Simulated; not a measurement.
# How an unstable NaBe2 structure lowers its energy

The calculation used DFT PBE, scalar-relativistic, plane waves, PAW. Settings: cutoff 420 eV, Γ-centred meshes no coarser than 0.19 Å⁻¹ for metals and 0.3 Å⁻¹ for insulators (2π included), Gaussian smearing.

The start was the rutile type (P4_2/mnm, No. 136), relaxed within its symmetry. A cell of 6 atoms (1 times the primitive one) was then disturbed at random, relaxed without symmetry and relaxed once more on a fine mesh. The k mesh leaves about 4 meV/atom of noise in metals.

Before:

```
Na Be
1.0
     5.04276    0.00000    0.00000
     0.00000    5.04276    0.00000
     0.00000    0.00000    5.17577
Na Be
2 4
Direct
  0.00000 0.00000 0.00000
  0.50000 0.50000 0.50000
  0.35802 0.35802 0.00000
  0.14198 0.85802 0.50000
  0.64198 0.64198 0.00000
  0.85802 0.14198 0.50000
```

After:

Space group Cmcm (No. 63). a = 10.278 Å, b = 4.424 Å, c = 3.804 Å, α = 90.00°, β = 90.00°, γ = 90.00°
| atom | site | symmetry | x | y | z |
| --- | --- | --- | --- | --- | --- |
| Na | 4c | m2m | 0.0000 | 0.2540 | 0.7500 |
| Be | 8g | ..m | 0.7587 | 0.8751 | 0.7500 |

Task: Is this a distortion of the same structure or a reconstruction, and what lowers the energy?

Result: A reconstruction, from P4_2/mnm (No. 136) to Cmcm (No. 63). Na–Na bonds form, at 2.89 Å where the closest pair was 4.41 Å apart; each Be has on average 4 Na contacts in place of 3, longer on average (2.70 → 3.02 Å); each Be has on average 6 Be contacts in place of 1, longer on average (2.03 → 2.21 Å).

Task: What does it gain?

Result: 1278 meV/atom, with the volume going from 21.94 to 14.41 Å³/atom. Against the elements the energy goes from 1.56 to 0.28 eV/atom, so the compound stays hypothetical.

Cost: 4 runs of about 14 core-minutes in all, on Arm Neoverse V2 (shared hosts).